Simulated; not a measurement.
## GdBi: from a first guess to the relaxed rocksalt type

First guess:

```yaml
crystal:
  lattice:
    - [0.00000, 3.21951, 3.21951]
    - [3.21951, 0.00000, 3.21951]
    - [3.21951, 3.21951, 0.00000]
  atoms:
    - { symbol: Gd, position: [0.00000, 0.00000, 0.00000] }
    - { symbol: Bi, position: [0.50000, 0.50000, 0.50000] }
```

Computed with an electronic-structure code, DFT, PBE, PAW with the program's default frozen-core files, scalar-relativistic.

Cell and atoms relax within the symmetry of the start on a 11×11×11 k mesh with 0.05 eV Fermi–Dirac smearing, from parallel moments.

The start is built from a prototype, known or not as a phase of this compound; the cutoff is 420 eV.

Where the f shell is localised, expect the real compound to differ from this run without U.

No spin–orbit coupling, which matters for the heavy atoms here.

The magnetic state is the one reached from parallel moments; other orders may lie lower.

**Question.** What is the pressure of the first guess?

**Answer.** -0.71 GPa.

**Question.** What does it relax to?

**Answer.** a = 6.407 Å, b = 6.407 Å, c = 6.407 Å, α = 90.00°, β = 90.00°, γ = 90.00° (conventional cell), 32.88 Å³ per atom:
```cif
data_structure
_symmetry_space_group_name_H-M 'Fm-3m'
_symmetry_Int_Tables_number 225
_cell_length_a 6.4072
_cell_length_b 6.4072
_cell_length_c 6.4072
_cell_angle_alpha 90.000
_cell_angle_beta 90.000
_cell_angle_gamma 90.000
_cell_volume 263.03
loop_
_atom_site_label
_atom_site_type_symbol
_atom_site_symmetry_multiplicity
_atom_site_Wyckoff_symbol
_atom_site_fract_x
_atom_site_fract_y
_atom_site_fract_z
_atom_site_occupancy
Gd1 Gd 4 a 0.00000 0.00000 0.00000 1
Bi1 Bi 4 b 0.50000 0.00000 0.00000 1
```

**Question.** How much energy does the relaxation release?

**Answer.** 1 meV/atom.

**Question.** What moment does the relaxed primitive cell (2 atoms) carry?

**Answer.** 6.98 μB.

Timing: the run behind this (2 atoms in its input) took 26 s of wall time on one thread of Intel Xeon Platinum 8488C (Sapphire Rapids). Launch command: `dft run input.yaml --threads 1 --pin off --max-ram 3072MiB --backend cpu --events-out ev --progress --plain --runs-dir out`. The host was shared, so the time is rough. The program was a development build.
